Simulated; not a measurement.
# InGaN2 (ordering on zincblende) under strain

An ordered 4-atom cell of InGaN2 on the zincblende lattice (R3m), relaxed with r2SCAN in a PAW code. It is trigonal, R3m (No. 160); a = 3.354 Å, c = 16.571 Å in the conventional setting, 13.46 Å³ an atom. Ga is surrounded by 4 N at 1.92–2.03 Å; In is surrounded by 4 N at 2.11–2.17 Å; N is surrounded by 3 Ga at 2.03 Å and 1 In at 2.17 Å; N is surrounded by 1 Ga at 1.92 Å and 3 In at 2.11 Å.

The axes x, y and z are those of this cell:
```
CELL_PARAMETERS angstrom
1.67714 0.96830 5.52353
-1.67714 0.96830 5.52353
0.00000 -1.93660 5.52353
ATOMIC_POSITIONS crystal
Ga 0.99897 0.99897 0.99897
In 0.49947 0.49947 0.49947
N 0.36841 0.36841 0.36841
N 0.88315 0.88315 0.88315
```

Unstrained: The r2SCAN gap is direct at Γ: 0.529 eV. The HSE06 gap is direct at Γ: 1.250 eV. Meshes: r2SCAN 8×8×8, HSE06 6×6×6. Strains are changes of length per length. After each strain the atoms were relaxed again with r2SCAN within the symmetry that the strain leaves, so tilts or polar shifts that break it weren't tested; points keep the names that they have in the unstrained zone. Note: simulated data, non-magnetic, for a generated structure that need not be the stable one.

Changes of the least gap in eV (an overlap counts as a negative gap):
```tsv
strain	volume change (%)	space group	r2SCAN	HSE06	energy rise, r2SCAN (meV/atom)
uniaxial -4.46 % along x	-4.5	Cm	-0.045	-0.010	24.3
```

Uniaxial -4.46 % along x, other directions held. HSE06: the gap goes from 1.250 to 1.240 eV (-0.010 eV); with r2SCAN the top three valence levels at Γ, grouped 2+1 from the top over 274 meV, become 1+1+1 over 555 meV. Stress change with r2SCAN, compression positive: xx +13.46, yy +5.12, zz +4.56, yz -1.35 GPa.

No spin-orbit coupling is included; it can move band edges with weight on the heavy atoms by tenths of an eV.

The splittings at Γ are without spin-orbit coupling, which regroups them where it is of like size or larger.

Cost: 7 timed runs behind this (inputs of 4 atoms) took 4.6 s to 2.8 min of wall time each (median 26 s), on 2 to 4 threads of AMD EPYC 7R43 (Zen 3), where recorded. Among them: r2SCAN single point (2 runs), 9.5 to 15 s each on 2 to 4 threads; r2SCAN relaxation, 37 s on 2 threads; HSE06 single point (2 runs), 2.1 to 2.8 min each on 2 to 4 threads. Launch command of the longest: `dft run input.yaml --threads 2 --pin off --max-ram 2211MiB --backend cpu --events-out ev --progress --plain --runs-dir out`. Each time covers all that its run computed. Some hosts were shared, and the program was a development build.
